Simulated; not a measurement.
**Reading a calculation: EuF₂ in the MoSi2-type structure**

The computed numbers are results of PBE+U (U_eff = 6 eV on Eu 4f), scalar-relativistic (collinear spin) in a plane-wave PAW code at 420 eV, Γ-centred 10×10×10 mesh, 0.05 eV Gaussian smearing. The datasets are the program's generated set soft_2.

This is a trial structure; measured cells of the compound in the Crystallography Open Database are in space group Fm-3m.

The relaxed structure (symmetry read at 0.01 Å). It takes space group I4/mmm (No. 139, tetragonal). Conventional cell: a = 3.445 Å, b = 3.445 Å, c = 7.472 Å, α = 90.00°, β = 90.00°, γ = 90.00°. Around Eu (site symmetry 4/mmm) lie 10 F at 2.55 to 2.71 Å. F (site symmetry 4mm) is surrounded by 1 F at 2.38 Å and 5 Eu at 2.55 to 2.71 Å. (Shells end 15 % past the nearest neighbour.)

Results at this level of theory:

- Volume: 14.78 Å³/atom
- Band gap: 2.02 eV
- Smallest direct gap: 2.13 eV (over both spins)
- Magnetic state: ferromagnetic
- Site spin moments: Eu 6.79 μB
- Spin moment of the cell: 7.00 μB
- Bader charges: Eu 1.64; F -0.82 e
- f electrons (orthogonalised atomic orbitals): Eu 7.01
- Bulk modulus (Birch–Murnaghan): 68 GPa
- Pressure derivative B0′: 5.2

Q: Should it be a metal or an insulator?

A: Formal charges Eu²⁺, F⁻ leave Eu²⁺ with an open 4f⁷ shell. A part-filled shell gives a gap only if something splits it: here on each such atom exchange fills one spin channel and leaves the other empty, so the half-filled shell acts almost as a closed one, and the gap is 2.02 eV.

It is indirect: 2.02 eV, against 2.13 eV for the smallest direct gap. Within 0.6 eV of the edges the projected states are 98 % Eu 4f at the top of the valence band and 98 % Eu 5d at the bottom of the conduction band. The gap runs from the occupied 4f levels to the empty 5d band of the same element, so it moves with the U that sets the depth of the f levels.

Q: What moment should the f shell carry?

A: Hund's first rule gives Eu²⁺ with 7 f electrons 7 unpaired spins, a spin moment of 7 μB; the run has 6.79 μB on Eu (atomic spheres) and 7.01 f electrons on orthogonalised orbitals. The moment is close to the ion's, so in this run the shell is localised and nearly fully polarised.

Q: What fixes the bond lengths?

A: Shannon's ionic radii give a check on the bond lengths: Eu²⁺ with 10 neighbours 1.35 Å + F⁻ 1.33 Å (six-fold value) = 2.68 Å against a computed mean of 2.68 Å. Sums and bonds agree within 3 %, so ion sizes set the bond lengths.

Q: How ionic is it?

A: Bader charges against formal ones: Eu +1.64 (+2), F −0.82 (−1). The cations give up 82 % of the formal charge; Bader charges stay under formal ones because the anions' density reaches into the cations' basins, though a share this high marks a strongly ionic bond.

Q: How stiff is it, in energy terms?

A: B0·V0 = 68.3 GPa × 14.80 Å³ = 6.31 eV/atom sets the scale: near the minimum ΔE ≈ ½ B0 V0 x², with x = V/V0 − 1, and a pressure of 0.7 GPa squeezes the volume by about 1 %. At the ends of the curve: x = −5.6 % predicts 10.0 meV/atom and the run gives 11.3; x = +9.8 % predicts 30.5 meV/atom and the run gives 25.2. The curve is steeper than the parabola on the compressed side and flatter on the expanded side: the bulk modulus rises with pressure.

These numbers lack spin–orbit coupling. The run wasn't fully tested for a lower electronic state. Site moments are of spin, integrated over atomic spheres.

Cost: 8 of the runs behind this (inputs of 3 atoms) took 34 to 53 s of wall time each (median 43 s), on 2 threads of Arm Neoverse V2. Launch command: `dft run input.yaml --threads 2 --pin off --max-ram 2662MiB --backend cpu --events-out ev --progress --plain --runs-dir out`. The hosts were shared, and the program was a development build.
